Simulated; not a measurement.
Level of theory: DFT PBE, scalar-relativistic, plane waves, PAW. All cells share a 420 eV cutoff and Γ-centred k meshes spaced at most about 0.3 Å⁻¹ (about 0.25 or finer for metals, 2π included). No spin polarisation.

All energies are static (0 K, no zero-point motion).

Two forms of MoCl were relaxed alike.

A.

```
CELL_PARAMETERS angstrom
2.74155 -1.58302 0.00000
2.74155 1.58302 0.00000
-0.17840 0.00000 9.60062
ATOMIC_POSITIONS crystal
Mo 0.33645 0.33645 0.59755
Mo 0.66355 0.66355 0.40245
Cl 0.67575 0.67575 0.78098
Cl 0.32425 0.32425 0.21902
```

B.

```
CELL_PARAMETERS angstrom
2.95270 0.00000 0.00000
0.00000 2.95270 0.00000
0.00000 0.00000 9.12883
ATOMIC_POSITIONS crystal
Mo 0.00000 0.50000 0.89671
Mo 0.50000 0.00000 0.10329
Cl 0.50000 0.00000 0.72247
Cl 0.00000 0.50000 0.27753
```

**Question.** Which is lower in energy, and by how much?

**Answer.** A is lower, by 294 meV/atom. A has space group C2/m (No. 12), 20.8 Å³/atom and no gap on its mesh; B has space group P4/nmm (No. 129), 19.9 Å³/atom and no gap. Counting Cl atoms around Mo (those within 1.25 times the shortest such distance or 1.15 times the sum of covalent radii), A has Mo 3 and B has Mo 4. In A, Mo is surrounded by 3 Cl at 2.54 Å and 3 Mo at 2.62 Å; around Cl lie 3 Mo at 2.54 Å. In B, Mo has 4 Cl at 2.62 Å and 8 Mo at 2.81–2.95 Å; around Cl lie 4 Mo at 2.62 Å and 4 Cl at 2.95 Å. Origin: A, invented, then shaken at random and relaxed again; B, invented.

No dispersion correction is applied, so the spacing and binding between layers, chains or molecules are poorly described (C2/m, P4/nmm), and this can change margins and order among such cells. Cells relaxed within their symmetry can be saddle points.
